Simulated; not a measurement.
**Relaxation: CaCr2O4**

Run with:

```bash
dft run input.yaml --threads 2 --pin off --max-ram 4096MiB --backend cpu --events-out ev --progress --plain --runs-dir out
```

input.yaml:

```yaml
crystal:
  lattice:
    - [5.53110573, 0.0, 0.0]
    - [0.0, 3.74584125, 0.0]
    - [-1.38361255, 0.0, 6.88677462]
  atoms:
    - { symbol: O, position: [0.6377, 0.25, 0.0746] }
    - { symbol: O, position: [0.3623, 0.75, 0.9254] }
    - { symbol: O, position: [0.1361, 0.25, 0.0713] }
    - { symbol: O, position: [0.8639, 0.75, 0.9287] }
    - { symbol: Cr, position: [0.3434, 0.25, 0.8882] }
    - { symbol: Cr, position: [0.6566, 0.75, 0.1118] }
    - { symbol: Ca, position: [0.7309, 0.25, 0.4273] }
    - { symbol: Ca, position: [0.2691, 0.75, 0.5727] }
    - { symbol: O, position: [0.5472, 0.25, 0.6968] }
    - { symbol: O, position: [0.4528, 0.75, 0.3032] }
    - { symbol: O, position: [0.0612, 0.25, 0.6934] }
    - { symbol: O, position: [0.9388, 0.75, 0.3066] }
    - { symbol: Cr, position: [0.8454, 0.25, 0.871] }
    - { symbol: Cr, position: [0.1546, 0.75, 0.129] }
kpoints:
  mp_grid: { grid: [4, 5, 3], shift: [0, 0, 0] }
magnetization:
  spin_polarized: true
scf:
  occupations: { method: cold, width: 0.0132 }
  lower_state_search: "off"
hamiltonian:
  pseudopotentials: { kind: paw }
  xc: pbe
  hubbard:
    projectors: all-electron-ortho-atomic
    sites:
      - { species: Cr, l: d, u_eff: 1.58 }
      - { species: O, l: p, u_eff: 5.69 }
basis:
  ecutwfc: 420
  fft_grid_basis: typed
relax:
  max_steps: 80
  cell: { p_target: 0.0 }
  f_tol: 0.03
output:
  forces: true
  stress: true
  eigenvalues: true
  populations: true
  elf: true
  write_potential: true
  volumetric_format: npy
  dos:
    e_range: [-12, 8]
    de: 0.05
    projected: { site_lists: { Ca: [Ca], Cr: [Cr], O: [O] } }
  bader: false
checkpoint:
  read: saved_state
```

Origin of the cell: a known structure type with other elements, at an estimated volume, so it need not be a known compound.

The saved state is a converged single point of the same cell, with its larger moments on Cr5 down, Cr6 down, Cr13 up, Cr14 up.

Steps («new basis» is an SCF on plane waves selected anew at the same cell):

```
step  ΔF (meV/atom)  max force component (eV/Å)  P (GPa)  volume (Å³)  SCF iterations   step was
   1            0.0                       2.766    33.42       142.68              10   accepted
   2         -126.9                       1.085    11.92       152.62              11   accepted
   3         -152.0                       0.266     1.58       158.72               8   accepted
   4         -151.6                       0.340     1.07       158.53               7   rejected
   5         -153.3                       0.048     0.13       159.52              14   accepted
   6         -153.3                       0.069     0.01       159.56               6   rejected
   7         -153.4                       0.007    -0.01       159.58              10   accepted
   8         -163.8                       0.008     1.46       159.58              10  new basis
   9         -163.8                       0.024     0.07       161.05               6   accepted
  10         -163.8                       0.014    -0.02       161.10               6   accepted
  11         -164.3                       0.014     0.00       161.10               7  new basis
```

Before:

Space group P2_1/m (No. 11); the run's cell has a = 5.531 Å, b = 3.746 Å, c = 7.024 Å, α = 90.00°, β = 101.36°, γ = 90.00°. Shortest distances: Cr–O 1.85 Å, Ca–O 2.32 Å, O–O 2.49 Å, Cr–Cr 2.73 Å, Ca–Cr 2.87 Å, Ca–Ca 3.48 Å.

The relaxed structure.

Space group P2_1/m (No. 11); the run's cell has a = 5.766 Å, b = 3.953 Å, c = 7.212 Å, α = 90.00°, β = 101.48°, γ = 90.00°. Shortest distances: Cr–O 1.97 Å, Ca–O 2.32 Å, O–O 2.64 Å, Cr–Cr 2.86 Å, Ca–Cr 2.97 Å.

```xyz
14
Lattice="5.7659 0.0000 0.0026 0.0000 3.9532 0.0000 -1.4391 0.0000 7.0671" Properties=species:S:1:pos:R:3 pbc="T T T"
O     3.5996    0.9883    0.5596
O     0.7272    2.9649    6.5102
O     0.6970    0.9883    0.5309
O     3.6298    2.9649    6.5388
Cr    0.6983    0.9883    6.2355
Cr    3.6285    2.9649    0.8342
Ca    3.5965    0.9883    3.0496
Ca    0.7303    2.9649    4.0201
O     2.1058    0.9883    4.8340
O     2.2209    2.9649    2.2357
O    -0.6751    0.9883    4.8247
O     5.0018    2.9649    2.2451
Cr    3.6100    0.9883    6.1603
Cr    0.7167    2.9649    0.9095
```

```
Free energy lowered by                                  : 164.3 meV/atom
Volume change                                           : 12.91 %
Final pressure                                          : 0.00 GPa
Relaxation steps listed                                 : 11
Site moments at the end (small spheres, which read low) : Cr5 -2.4, Cr6 -2.4, Cr13 +2.5, Cr14 +2.5 μB
Total moment                                            : 0.00 μB
```

Caveats: the magnetic state was chosen at the start cell and may not be the lowest after relaxing; the relaxation held the start's symmetry, so the end may be a saddle point.

The run took 310 s of wall time on 2 CPU thread(s) of a shared host, from a saved density.
